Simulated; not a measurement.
# MgZn₂O₃ (I4/mmm) at 2 levels of theory

One geometry, relaxed with PBE; plane waves with PAW potentials, scalar-relativistic. No spin polarisation. Gaps are the least over mesh and band path; pressure is positive in compression.

```
Mg Zn O
1.0
    -1.52417    1.52417    6.44979
     1.52417   -1.52417    6.44979
     1.52417    1.52417   -6.44979
Mg Zn O
1 2 3
Direct
  0.00000 0.00000 0.00000
  0.66735 0.66735 0.00000
  0.33265 0.33265 0.00000
  0.83461 0.83461 0.00000
  0.50000 0.50000 0.00000
  0.16539 0.16539 0.00000
```

```csv
level,cutoff (eV),k mesh,gap (eV),pressure (GPa)
PBE,420,12×12×12,1.42,0.0
```

Q: What comes out on the same cell with r2SCAN?

A:
```
 level  cutoff (eV)    k mesh  gap (eV)  pressure (GPa)
r2SCAN          500  12×12×12      2.06            -6.9
```

It was reached by relaxing an invented guess, and it needn't be the stable form of this composition.

Wall-clock times with 6 atoms in the input, where recorded: PBE cell relaxation, 8 s; PBE single point, 28 s; r2SCAN single point, 28 s. They ran on 4 threads of Intel Xeon 6975P-C (Granite Rapids). Each time covers all that its run computed. The hosts were shared, and the program was a development build.
